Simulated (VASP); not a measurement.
Write the native input for VASP 6.6.1 that does the following.

```
Task                   : single point
Functional             : PBE
Potentials or basis    : VASP PAW PBE potentials, release 64 (Zn, Sn_d, N)
Cutoff                 : 520 eV
k mesh                 : 4 × 7 × 3
Occupations            : gaussian, width 0.15 eV
Spin                   : no spin polarisation
Further INCAR settings : PREC = Normal; LREAL = Auto; ALGO = Fast; EDIFF = 1e-05; NBANDS = 59
```

The structure of Zn2SnN2 lies in POSCAR:

```
Zn2SnN2
1.0
    6.4960660000      0.0000000000      0.0000000000
    1.6192040000      3.0232020000      0.0000000000
    1.5382670000      0.1281630000      7.9618570000
Zn Sn N
4 2 4
Direct
    0.3676660000      0.7959370000      0.3240870000
    0.8676660000      0.7959370000      0.3240870000
    0.1398805000      0.4332630000      0.6043930000
    0.6398805000      0.4332630000      0.6043930000
    0.4556905000      0.8593330000      0.9336670000
    0.9556905000      0.8593330000      0.9336670000
    0.1978340000      0.4359410000      0.3646990000
    0.6978340000      0.4359410000      0.3646990000
    0.3389135000      0.4771700000      0.7760220000
    0.8389135000      0.4771700000      0.7760220000
```

The cell was built by a generator and needn't be a form met in nature.

One way to write it, as run:

INCAR

```
  PREC = Normal
  ENCUT = 520
  EDIFF = 1E-5
  ISMEAR = 0
  SIGMA = 0.15
  LREAL = Auto
  LASPH = T
  NELM = 80
  ALGO = Fast
  ISIF = 2
  LWAVE = F
  LCHARG = F
  GGA = PE
  NBANDS = 59
```

KPOINTS

```
Automatic mesh
0
Gamma
  4 7 3
```

Potentials or basis: VASP PAW PBE potentials, release 64 (Zn, Sn_d, N).

Launch:

```console
$ cat potpaw_PBE.64/Zn/POTCAR potpaw_PBE.64/Sn_d/POTCAR potpaw_PBE.64/N/POTCAR > POTCAR
$ mpirun -np 1 vasp_std > vasp.out
```

It gave:

```json
{
 "Pressure": "0.1 GPa",
 "Largest force": "0.040 eV/Å",
 "Band gap on the k mesh": "none (metal or under the smearing width)"
}
```

It took 3.3 min on 1 thread of Intel(R) Xeon(R) Platinum 8488C (Sapphire Rapids), with other jobs on the host, peak memory 0.34 GiB.
